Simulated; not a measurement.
**AlIn2As3 (ordering on zincblende): the band gap by level of theory**

All numbers come from an electronic-structure code. These are computed values for a non-magnetic cell that may be hypothetical; none is a measurement.

The cell is AlIn2As3, ordered on the zincblende lattice (P3m1) with 6 atoms a cell; cell and atoms were relaxed with r2SCAN. The symmetry is P3m1 (No. 156, trigonal); a = 4.216 Å, c = 10.337 Å in the conventional setting, 26.52 Å³ an atom. Around Al lie 4 As at 2.45–2.54 Å; around In lie 4 As at 2.61–2.65 Å; around In lie 4 As at 2.61–2.63 Å; around As lie 3 Al at 2.54 Å and 1 In at 2.65 Å; around As lie 4 In at 2.61–2.63 Å; around As lie 1 Al at 2.45 Å and 3 In at 2.61 Å.

Relaxed lattice by functional, symmetry kept:

| functional | k mesh | a (Å) | c (Å) | volume (Å³/atom) |
| --- | --- | --- | --- | --- |
| PBE | 6×6×2 | 4.265 | 10.455 | 27.44 |
| r2SCAN | 6×6×2 | 4.216 | 10.337 | 26.52 |

Band edges at fixed r2SCAN geometry:

| level | k mesh | gap (eV) | kind | edges | least direct gap (eV) |
| --- | --- | --- | --- | --- | --- |
| PBE | 12×12×4 | 0.21 | direct | Γ | 0.21 |
| PBE+SOC | 12×12×4 | 0.10 | direct | Γ | 0.10 |
| r2SCAN | 12×12×4 | 0.69 | direct | Γ | 0.69 |
| HSE06 | 6×6×2 | 0.96 | direct | Γ | 0.96 |
| PBE0 | 6×6×2 | 1.54 | direct | Γ | 1.54 |

PBE, PBE+SOC: smearing of 0.02 eV; the others have fixed occupations.
Wave cutoffs: 420 eV, 500 eV (r2SCAN).

The HSE06 gap is direct at Γ: 0.96 eV. Spin-orbit coupling changes the PBE gap by -0.11 eV, to 0.10 eV. With so small a gap spin-orbit coupling can invert the bands, which the size of the gap doesn't show: the edges may have crossed and parted again.

r2SCAN covers 64 % of the step from PBE to HSE06. For gaps to 0.1 eV, spin-orbit coupling (up to 0.11 eV here) has to be included. Among these functionals the gap stays direct.

r2SCAN (ground state on 6×6×2): The electronic dielectric tensor ε∞ is 10.79 along x and y, 10.75 along z. Born charges, averaged over directions: Al +2.26, In +2.48 to +2.55, As -2.50 to -2.35 e. The program notes that the ground state's band table doesn't vouch for all the bands that the response reads.

Only the levels marked +SOC include spin-orbit coupling.

Gaps or overlaps of about a tenth of an eV are at the limit of these meshes: between the points read a gap can be smaller or closed.

The meshes of the hybrids are coarse, so their gaps aren't converged to the digits shown.

Cost: 8 timed runs behind this (inputs of 6 atoms) took 17 s to 4 min of wall time each (median 37 s), on 2 threads of AMD EPYC 7R13 (Zen 3), plus one NVIDIA H100 GPU for 4 of the runs. Among them: PBE relaxation, 17 s on 2 threads; PBE band structure, 28 s on 2 threads; r2SCAN single point, 34 s on 2 threads; r2SCAN relaxation, 40 s on 2 threads; PBE0 single point, 56 s on one NVIDIA H100 GPU, with 2 threads; HSE06 single point, 69 s on one NVIDIA H100 GPU, with 2 threads. This isn't a like-for-like benchmark. The hosts were shared, so the times are rough. The program was a development build.
